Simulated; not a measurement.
All numbers below come from DFT PBE, scalar-relativistic, plane waves, PAW. All cells share a 420 eV cutoff and Γ-centred k meshes spaced at most about 0.3 Å⁻¹ (about 0.25 or finer for metals, 2π included). No spin polarisation.

These are static total energies at zero pressure.

Task: Order these relaxed structures of BeZn2Se3 by energy, lowest first, with the energy over the lowest of them.
A.

Space group P-4m2 (No. 115). a = 4.946 Å, b = 4.946 Å, c = 5.104 Å, α = 90.00°, β = 90.00°, γ = 90.00°
```tsv
atom	site	symmetry	x	y	z
Be	1d	-4m2	0.0000	0.0000	0.5000
Zn	2g	2mm.	0.0000	0.5000	0.2232
Se	1b	-4m2	0.5000	0.5000	0.0000
Se	1a	-4m2	0.0000	0.0000	0.0000
Se	1c	-4m2	0.5000	0.5000	0.5000
```

B.

Space group Fmmm (No. 69). a = 8.665 Å, b = 10.270 Å, c = 12.149 Å, α = 90.00°, β = 90.00°, γ = 90.00°
```
atom  site  symmetry       x       y       z
  Be    4a       mmm  0.0000  0.0000  0.0000
  Zn    8g       2mm  0.2424  0.0000  0.0000
  Se    8i       mm2  0.0000  0.0000  0.1605
  Se    4b       mmm  0.5000  0.0000  0.0000
```

Result: B (0 meV/atom), A (73 meV/atom). Counting Se atoms around Be and Zn (those within 1.25 times the shortest such distance or 1.15 times the sum of covalent radii; the shortest distance is added where it is long for a bond): B has Be 2, Zn 1; A has Be 2 from 2.6 Å, Zn 6. A holds Se–Se chains (shortest 2.55 Å); in B the shortest Se–Se distance is 3.90 Å. Both come from invented guesses. The lowest form computed isn't among them: it has Be and Zn ordered on wurtzite sites, space group Cmc2_1 (No. 36), 21.3 Å³/atom and lies 0.90 eV/atom below the best shown. Even the lowest of the cells shown lies +0.17 eV/atom against the elements.

No dispersion correction is applied, so the spacing and binding between layers, chains or molecules are poorly described (Fmmm), and this can change margins and order among such cells. Cells relaxed within their symmetry can be saddle points. Some types were kept out of the candidates beforehand, so the set may lack a known form.
